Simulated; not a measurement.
Input and command of a calculation (plane waves; scalar-relativistic PAW potentials unless the input names others):

```yaml
crystal:
  lattice:
    - [5.7431662587, 0.0, 0.0]
    - [-2.8715831294, 4.9737278782, 0.0]
    - [0.0, 0.0, 4.8274460761]
  atoms:
    - { symbol: na, position: [0.5, 0.0, 0.5] }
    - { symbol: Na, position: [0.5, 0.5, 0.5] }
    - { symbol: Na, position: [0.0, 0.5, 0.5] }
    - { symbol: Al, position: [0.0, 0.0, 0.0] }
    - { symbol: As, position: [0.3333333333, 0.6666666667, 0.0] }
    - { symbol: As, position: [0.6666666667, 0.3333333333, 0.0] }
basis:
  ecutwfc: 420
kpoints:
  mp_grid: { grid: [6, 6, 8] }
hamiltonian:
  xc: pbe
scf:
  occupations: { method: gaussian, width: 0.1 }
  max_iter: 80
output:
  forces: true
  eigenvalues: true
  stress: true
```

```bash
dft run input.yaml --threads 1 --pin off --max-ram 2560MiB --backend cpu --events-out ev --progress --plain --runs-dir out
```

Task: Will this input run?

Result: The program refuses it, because of an unknown element (crystal.atoms[0].symbol: "Na" → "na"). With the sound run's settings it is accepted.

Abridged log:
```
Error: YAML parse error: error: line 7 column 17: `na` is not an element symbol (H … Og, case-exact)
 --> <input>:7:17
  |
5 |     - [0.0, 0.0, 4.8274460761]
6 |   atoms:
7 |     - { symbol: na, position: [0.5, 0.0, 0.5] }
  |                 ^ `na` is not an element symbol (H … Og, case-exact)
8 |     - { symbol: Na, position: [0.5, 0.5, 0.5] }
9 |     - { symbol: Na, position: [0.0, 0.5, 0.5] }
  |
```